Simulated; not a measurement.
The elements of this relaxed trial crystal are hidden behind letters.

```
lattice vectors (Å)
   4.3299    0.0000    0.0000
   0.0000    4.3299    0.0000
   0.0000    0.0000   12.2305
fractional positions
X 0.5000 0.5000 0.0000
Z 0.0000 0.0000 0.7459
Z 0.5000 0.5000 0.5000
Z 0.0000 0.0000 0.2541
Q 0.0000 0.0000 0.5000
Q 0.5000 0.5000 0.2575
Q 0.0000 0.0000 0.0000
Q 0.5000 0.5000 0.7425
```

The calculation used DFT PBE, scalar-relativistic, plane waves, PAW. Settings of the last relaxation (8-atom cell): 420 eV, 10×10×4 k points, Gaussian smearing of 0.10 eV, no spin polarisation.

* Space group: P4/mmm (No. 123)
* Conventional cell: a = 4.330 Å, c = 12.230 Å
* Volume per atom: 28.66 Å³
* Density: 6.13 g/cm³
* Energy over the elements: −0.11 eV/atom
* Gap on the 10×10×4 mesh of the 8-atom cell: 0.02 eV by band count, less than the smearing, so the run treats it as a metal

Energies are uncorrected and count from the elements' standard states at the same level.

Problem. X is a p-block element of period 5, Z is a p-block element of period 4 and Q is a p-block element of period 5. Which elements are they?

Solution. X = Sn, Z = Ge, Q = Te, so the formula is SnGe3Te4. Density times volume gives a mean mass of 6.13 × 28.66/1.6605 = 105.8 u per atom, and this set has 105.9 u. Sn is surrounded by 6 Te at 3.06–3.15 Å; Ge on a site of symmetry 4mm has 6 Te at 3.01–3.11 Å; around Te on a site of symmetry 4/mmm lie 6 Ge at 3.01–3.06 Å; 3 more sites not described. Other sets within the hints have nearly the same mass, so mass alone doesn't settle it; this one was computed.

These runs have no spin–orbit coupling, which can matter for Te. A structure relaxed within its symmetry needn't be a true minimum. Another cell of SnGe3Te4 relaxed alike, in R3m, lies 17 meV/atom lower, so this cell isn't the stable form at this level.

Wall time of the runs with 8 atoms in the input, where recorded: PBE single point, 5.2 s; PBE cell relaxation (3 runs), 22 s to 1.7 min each. They ran on one thread of Intel Xeon 6975P-C (Granite Rapids). Launch command: `dft run input.yaml --threads 1 --pin off --max-ram 2560MiB --backend cpu --events-out ev --progress --plain --runs-dir out`. Each time covers all that its run computed. The hosts were shared, so the times are rough. The program was a development build.
